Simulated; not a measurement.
An input:

```yaml
crystal:
  lattice:
    - [6.2534601198, 0.0, 0.0]
    - [-3.1267300599, 5.4156553253, 0.0]
    - [0.0, 0.0, 3.8322726627]
  atoms:
    - { symbol: La, position: [1.0, 0.0, 0.0] }
    - { symbol: La, position: [0.3333333333, 0.6666666667, 0.5] }
    - { symbol: La, position: [0.6666666667, 0.3333333333, 0.5] }
hamiltonian:
  xc: revpbe
  pseudopotentials:
    kind: paw
    paw:
      La: "pseudopotentials/La.paw"
basis:
  ecutwfc: 420
  fft_grid_basis: typed
kpoints:
  mp_grid: { grid: [7, 7, 10], shift: [0, 0, 0] }
magnetization:
  spin_polarized: false
scf:
  occupations: { method: fermi_dirac, width: 0.1 }
  lower_state_search: "off"
output:
  stress: true
  write_density: true
  write_potential: true
  elf: true
  volumetric_format: npy
```

Output

```
Engine: dft, x86_64-unknown-linux-gnu
Pseudopotentials: kind: paw
Pseudopotential: La, paw, valence charge 11, recommended cutoff 420 eV (normal) 
Functional definition: revPBE
  parameter kappa = 1.245
  parameter beta = 0.06672455060314922
  exchange = pbe_x(kappa = kappa, mu = beta*pi^2/3)
  correlation = pbe_c(beta = beta)
Crystal: 3 atoms, lattice volume = 129.786 Å³
Basis set: ecut = 420 eV, 2581 PW (Γ)
Bands: 21, of which v1, the nominal top of the filled ones, is band 17 counted from 1 (16 counted from 0)
Symmetry: 24 space group operations
Space group: P6/mmm (ITA 191), of the structure as read, at distance tolerance 5.1e-5 Å
k-points: 48 of 490
Non-local potential: La, projectors of the file, l = 0: 3, l = 1: 2, l = 2: 2, l = 3: 3
PAW form: soft (Blöchl's): semilocal exchange-correlation on the pseudo side does not see the compensation charge
PAW frozen core: La, regenerated for the run's functional, and the local potential with it (the file was generated under x = pbe(κ = 0.804, μ = 0.2195149727645171), c = pbe(β = 0.06672455060314922))
PAW one-centre angular grid: La, 590 points (default); XC on 64 Gauss nodes
Initial density: superposition of atomic densities (neutral atoms: chi_scale 0, normalization atom), corrected by the library's trained network
Initial wavefunctions: pseudopotential atomic-orbital guess
Functional: x = revpbe(κ = 1.245, μ = 0.2195149727645171), c = pbe(β = 0.06672455060314922)
SCF iter   1: F=—  HF=-18770.768540 eV  |F-HF|=—  |Δ(HF+E_count)|=         —  Δρ=3.24e-3  dr2=8.70e-3  ethr=1.77e-3  ⟨swp⟩=7.0  Hψ=5482  notcnv=0
SCF iter   2: F=—  HF=-18770.772992 eV  |F-HF|=—  |Δ(HF+E_count)|=   4.45e-3  Δρ=2.01e-3  dr2=3.89e-3  ethr=2.64e-5  ⟨swp⟩=2.7  Hψ=2309  notcnv=0
SCF iter   3: F=—  HF=-18770.776465 eV  |F-HF|=—  |Δ(HF+E_count)|=   3.47e-3  Δρ=3.81e-4  dr2=1.93e-4  ethr=1.18e-5  ⟨swp⟩=2.5  Hψ=1978  notcnv=0
SCF iter   4: F=—  HF=-18770.776487 eV  |F-HF|=—  |Δ(HF+E_count)|=   2.16e-5  Δρ=1.13e-4  dr2=2.60e-5  ethr=5.83e-7  ⟨swp⟩=2.5  Hψ=2022  notcnv=0
SCF iter   5: F=—  HF=-18770.776488 eV  |F-HF|=—  |Δ(HF+E_count)|=   7.39e-7  Δρ=3.92e-5  dr2=1.61e-6  ethr=7.88e-8  ⟨swp⟩=2.2  Hψ=1366  notcnv=0
SCF iter   6: F=—  HF=-18770.776489 eV  |F-HF|=—  |Δ(HF+E_count)|=   1.78e-6  Δρ=1.02e-5  dr2=2.28e-7  ethr=4.88e-9  ⟨swp⟩=2.5  Hψ=1889  notcnv=0
SCF iter   7: F=-18770.776489 eV  HF=-18770.776489 eV  |F-HF|=1.55e-9  |Δ(HF+E_count)|=   5.25e-8  Δρ=2.76e-6  dr2=1.30e-8  ethr=3.03e-10  ⟨swp⟩=10.7  Hψ=8634  notcnv=0
SCF 1 converged in 7 iterations: F = -18770.776489 eV  dr2 = 1.30e-8
SCF converged after 7 iterations
Free energy (F): -18770.776489 eV
Harris-Foulkes:  -18770.776489 eV  (|F-HF|=1.55e-9)
Internal energy: -18770.582941 eV  (E = F + TS)
E sigma→0 (E₀):  -18770.679715 eV
Entropy (-TS):   -0.193548 eV (-64.516 meV/atom)
Fermi energy:    9.227474 eV
--- Per-component energies (eV) ---
  E_band       = -201.370644
  E_kinetic    = 571.296332
  E_local      = -1160.113003  (includes V_loc(G=0)·N_el)
  E_nonlocal   = 282.400871
  E_hartree    = 364.789448
  E_xc         = -414.799096
  E_vxc        = -437.375106  (∫ρ·V_xc dr)
  E_paw        = -16267.377214  (= ΣΔE_a)
  E_vpaw       = -187.156316  (= ΣTr[D̂ρ^β])
  E_aug_tail   = -0.000000  (compensation charges beyond the density's cutoff)
  E_ewald      = -2146.660815
  E_core_change = -0.119464  (= ΣΔE_core)
  E_smearing   = -0.193548  (= −TS)
  E_closure    = 0.000000  (closes the sum)
  Σ components = -18770.776489   (vs F -18770.776489, Δ=0.00e0)
--- Stress (GPa, compression-positive) ---
       -2.508199       0.000000       0.000000
        0.000000      -2.508199       0.000000
        0.000000       0.000000      -2.203190
  P = ⅓ Tr σ = -2.4065 GPa (-24.065 kbar)
--- Band table (eV; the first three rows and the last of 48) ---
  k-point 0: bands = ["-23.8897", "-23.7743", "-23.7229", "-7.8172", "-7.8172", "-7.6021", "-7.6021", "-7.3117", "-7.1059", "-7.0878", "-7.0460", "-7.0460", "6.0686", "8.1196", "9.5362", "9.6097", "9.6097", "9.6480", "9.6480", "10.1407", "10.4484"]
  k-point 1: bands = ["-23.8833", "-23.7716", "-23.7185", "-7.8095", "-7.8095", "-7.5866", "-7.5866", "-7.3683", "-7.1613", "-7.1529", "-7.0501", "-7.0501", "6.2396", "8.3290", "9.4082", "9.4082", "9.4866", "9.4866", "9.7695", "10.2110", "10.4598"]
  k-point 2: bands = ["-23.8662", "-23.7647", "-23.7069", "-7.7894", "-7.7894", "-7.5440", "-7.5440", "-7.5122", "-7.3191", "-7.3030", "-7.0632", "-7.0632", "6.7041", "8.8635", "8.9138", "8.9138", "9.1854", "9.1854", "10.3002", "10.3564", "10.4727"]
  k-point 47: bands = ["-23.7604", "-23.7503", "-23.7344", "-7.9814", "-7.8465", "-7.7829", "-7.5695", "-7.5043", "-7.3603", "-7.3517", "-7.3320", "-7.0322", "7.6862", "8.4396", "8.8913", "8.9604", "9.1873", "9.2669", "9.6774", "9.9626", "10.2123"]
```

Run time: the revPBE equation of state behind this (3 atoms in its input) took 2.7 s on 2 threads (processor not recorded). The program was a development build.
